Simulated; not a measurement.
**HgS (rocksalt): a single-point run**

The task is a single-point run on HgS (rocksalt). The structure is shown as the input types it.

Computed with an electronic-structure code (DFT PBE, scalar-relativistic, plane waves, PAW, unless a step's input says otherwise).

2 further runs of the same task are left out: 2 set aside as unsound or not needed. Runs told in other sessions of the task aren't counted.

## (1) The system as given

Symmetry: Fm-3m, No. 225, cubic system. Conventional cell: a = 5.568 Å, b = 5.568 Å, c = 5.568 Å, α = 90.00°, β = 90.00°, γ = 90.00°. Hg (site symmetry m-3m) is surrounded by 6 S at 2.78 Å. S (site symmetry m-3m) has 6 Hg at 2.78 Å in its first shell of neighbours.

As a file:

```xyz
2
Lattice="0.0000 2.7842 2.7842 2.7842 0.0000 2.7842 2.7842 2.7842 0.0000" Properties=species:S:1:pos:R:3 pbc="T T T"
Hg    2.7842    2.7842    2.7842
S     0.0000    0.0000    0.0000
```

## (2) The calculation

The input, input.yaml:

```yaml
crystal:
  lattice:
    - [0.0, 2.7841954942, 2.7841954942]
    - [2.7841954942, 0.0, 2.7841954942]
    - [2.7841954942, 2.7841954942, 0.0]
  atoms:
    - { symbol: Hg, position: [0.5, 0.5, 0.5] }
    - { symbol: S, position: [0.0, 0.0, 0.0] }
basis:
  ecutwfc: 420
  ecutrho_ratio: 4
kpoints:
  mp_grid: { grid: [10, 10, 10] }
hamiltonian:
  xc: pbe
scf:
  occupations: { method: gaussian, width: 1.0 }
  max_iter: 50
output:
  forces: true
  stress: true
```

The run is started by

```sh
$ dft run input.yaml --threads 2 --pin off --max-ram 2662MiB --backend cpu --events-out ev --progress --plain --runs-dir out
```

What happens when this is run?

This run ends as converged. Convergence says nothing about whether the input makes sense.

In the input, scf.occupations.width is 1.0. The width is far wider than usual, so occupations near the Fermi level are blurred and the entropy term grows.

Run again and compare: set scf.occupations.width to 0.05.

Timing: of two timed runs behind this (inputs of 2 atoms), the shorter took 0.91 s of wall time and the longer 0.93 s, on 2 threads of Arm Neoverse V2. For example: PBE single point, 0.93 s. The hosts were shared, and the program was a development build.
